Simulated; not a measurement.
All numbers below come from DFT PBE, scalar-relativistic, plane waves, PAW. All cells share a 420 eV cutoff and Γ-centred k meshes spaced at most about 0.3 Å⁻¹ (about 0.25 or finer for metals, 2π included). No spin polarisation.

Temperature and zero-point effects are left out.

Compare these two cells of Hf2TiO5, each relaxed at this level.

A.

```
CELL_PARAMETERS angstrom
3.72108 0.00000 0.00000
0.00000 3.72108 0.00000
0.00000 0.00000 5.81669
ATOMIC_POSITIONS crystal
Hf 0.50000 0.50000 0.00000
Hf 0.00000 0.00000 0.50000
Ti 0.50000 0.50000 0.50000
O 0.50000 0.00000 0.29829
O 0.00000 0.50000 0.29829
O 0.50000 0.00000 0.70171
O 0.00000 0.50000 0.70171
O 0.00000 0.00000 0.00000
```

B.

```
CELL_PARAMETERS angstrom
2.74026 -4.34801 0.00000
2.74026 4.34801 0.00000
0.00000 0.00000 5.31108
ATOMIC_POSITIONS crystal
Hf 0.50000 0.00000 0.00000
Hf 0.00000 0.50000 0.00000
Ti 0.50000 0.50000 0.50000
O 0.65730 0.34270 0.24832
O 0.34270 0.65730 0.24832
O 0.34270 0.65730 0.75168
O 0.65730 0.34270 0.75168
O 0.00000 0.00000 0.50000
```

Problem. Which is lower in energy, and by how much?

Solution. A is lower, by 112 meV/atom. A has space group P4/mmm (No. 123), 10.1 Å³/atom and no gap on its mesh; B has space group Cmmm (No. 65), 15.8 Å³/atom and no gap. Counting O atoms around Hf and Ti (those within 1.25 times the shortest such distance or 1.15 times the sum of covalent radii; a slash parts the counts of unlike sites), A has Hf 8/12, Ti 8 and B has Hf 4, Ti 4. The denser one is the lower, and pressure would at first widen the difference. In A, Hf on its first site is surrounded by 12 O at 2.54–2.63 Å and 2 Ti at 2.91 Å; Ti has 8 O at 2.20 Å, 4 Hf at 2.63 Å and 2 Hf at 2.91 Å; O on a site of symmetry 2mm has 2 Hf at 2.20 Å, 2 Ti at 2.20 Å, 1 O at 2.35 Å, 2 Hf at 2.54 Å and 6 O at 2.54–2.63 Å; 2 more sites not described. In B, around Hf lie 4 O at 2.07 Å and 2 Hf at 2.74 Å; Ti is surrounded by 4 O at 1.91 Å and 2 O at 2.74 Å; around O on a site of symmetry m lie 1 Ti at 1.91 Å and 2 Hf at 2.07 Å; 1 more site not described. Both come from invented guesses.

Spin–orbit coupling, which can matter for Hf, is left out. In such compounds of Ti a zero gap at this level may well be an artefact, since no Hubbard U is applied. A magnetic state wasn't ruled out in cells without spin, among them P4/mmm, Cmmm. Cells relaxed within their symmetry can be saddle points.
